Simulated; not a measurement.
The cell below belongs to a search over invented structures; it isn't taken from experiment.

Input and command of a plane-wave DFT calculation:

```yaml
crystal:
  lattice:
    - [-1.370044, 1.370044, 9.716474]
    - [1.370044, -1.370044, 9.716474]
    - [1.370044, 1.370044, -9.716474]
  atoms:
    - { symbol: Ni, position: [0.198616, 0.198616, 0.0] }
    - { symbol: Mo, position: [0.609223, 0.609223, 0.0] }
    - { symbol: Pd, position: [0.793095, 0.793095, 0.0] }
    - { symbol: Ir, position: [0.39944, 0.39944, 0.0] }
    - { symbol: W, position: [0.995647, 0.995647, 0.0] }
basis:
  ecutwfc: 500
kpoints:
  mp_grid: { grid: [16, 16, 16] }
hamiltonian:
  xc: r2scan
scf:
  occupations: { method: gaussian, width: 0.1 }
output:
  forces: true
  stress: true
  eigenvalues: true
```

```bash
dft run input.yaml --threads 3 --pin off --max-ram 10752MiB --backend cpu --events-out ev --progress --plain --runs-dir out
```

Processor: Arm Neoverse V2, 3 threads, on a host shared with other jobs.

Problem. Estimate time, memory and problem size.

Solution. About 95 s, peak memory 1.3 GiB. It solves 49 bands at 349 k points (after reduction by symmetry) with about 1767 plane waves, in 14 SCF iterations.
